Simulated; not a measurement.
Method: DFT PBE, scalar-relativistic, plane waves, PAW, and for the lanthanide a 4f-in-core norm-conserving potential. Cutoff 690 eV, Γ-centred meshes of about 0.25 Å⁻¹ or finer for metals and 0.3 Å⁻¹ for insulators (2π included), Gaussian smearing. No spin polarisation.

Temperature and zero-point effects are left out.

Two relaxed structures of SmZn3I2:

A.

```
CELL_PARAMETERS angstrom
4.19430 0.00000 0.00000
0.00000 4.67693 0.00000
0.00000 0.00000 9.39856
ATOMIC_POSITIONS crystal
Sm 0.00000 0.50000 0.66647
Zn 0.50000 0.50000 0.16709
Zn 0.50000 0.50000 0.89840
Zn 0.00000 0.50000 0.33265
I 0.00000 0.00000 0.90251
I 0.50000 0.00000 0.53287
```

B.

```
CELL_PARAMETERS angstrom
4.35540 0.00000 0.00000
-2.17770 3.77189 0.00000
0.00000 0.00000 11.57027
ATOMIC_POSITIONS crystal
Sm 0.00000 0.00000 0.00000
Zn 0.00000 0.00000 0.50000
Zn 0.66667 0.33333 0.50156
Zn 0.33333 0.66667 0.49844
I 0.66667 0.33333 0.83308
I 0.33333 0.66667 0.16692
```

Task: Which form is favoured at zero pressure, and by what margin per atom?

Result: B is lower, by 238 meV/atom. A has space group Pmm2 (No. 25), 30.7 Å³/atom and no gap on its mesh; B has space group P-3m1 (No. 164), 31.7 Å³/atom and no gap. Counting I atoms around Sm and Zn (those within 1.25 times the shortest such distance or 1.15 times the sum of covalent radii, 1.27 where that leaves under three; a plus sign parts nearer from farther groups; the shortest distance is added where it exceeds 1.18 times the sum of covalent radii; a slash parts the counts of unlike sites), A has Sm 6, Zn 4 from 3.1 Å/4 from 3.7 Å/6 from 4.0 Å and B has Sm 6, Zn 1+3 from 3.8 Å/6 from 4.6 Å. The lower one is the more open, so pressure narrows the difference. In A, around Sm lie 3 Zn at 3.02–3.14 Å, 6 I at 3.22–3.38 Å and 2 Sm at 4.19 Å; Zn on its first site is surrounded by 3 Zn at 2.53–2.61 Å and 6 I at 4.01–4.16 Å; around I on its first site lie 4 Zn at 3.14 Å, 2 Sm at 3.22 Å, 4 Zn at 4.01 Å and 4 I at 4.06–4.19 Å; 3 more sites not described. In B, around Sm lie 6 I at 3.17 Å and 6 Sm at 4.36 Å; Zn on a site of symmetry -3m is surrounded by 6 Zn at 2.51 Å; I has 3 Sm at 3.17 Å; 1 more site not described. Both come from trial cells of a structure search.

No dispersion correction is applied, so the spacing and binding between layers, chains or molecules are poorly described (P-3m1), and this can change margins and order among such cells. Spin–orbit coupling, which can matter for I, is left out. In Pmm2, P-3m1 an odd number of valence electrons (the lanthanide is held trivalent, its 4f shell in the core) allows no gap without spin; another valence of the lanthanide, a larger cell or a magnetic state could open one. With atoms moved at random, B came back, yet its phonons dip to 23i cm⁻¹, so its stability is open. Other cells relaxed within their symmetry can be saddle points.

The lanthanide is trivalent by construction, without f bands, f moments or other valences.

Wall-clock times, where recorded: PBE cell relaxation (2 runs, 6 atoms), 6 to 13 min each on one thread; PBE phonon run, 33 min on 3 threads. They ran on Intel Xeon 6975P-C (Granite Rapids). Launch command of the longest: `dft run input.yaml --threads 3 --pin off --max-ram 8448MiB --backend cpu --events-out ev --progress --plain --runs-dir out`. This isn't a like-for-like benchmark. The hosts were shared, so the times are rough. The program was a development build.
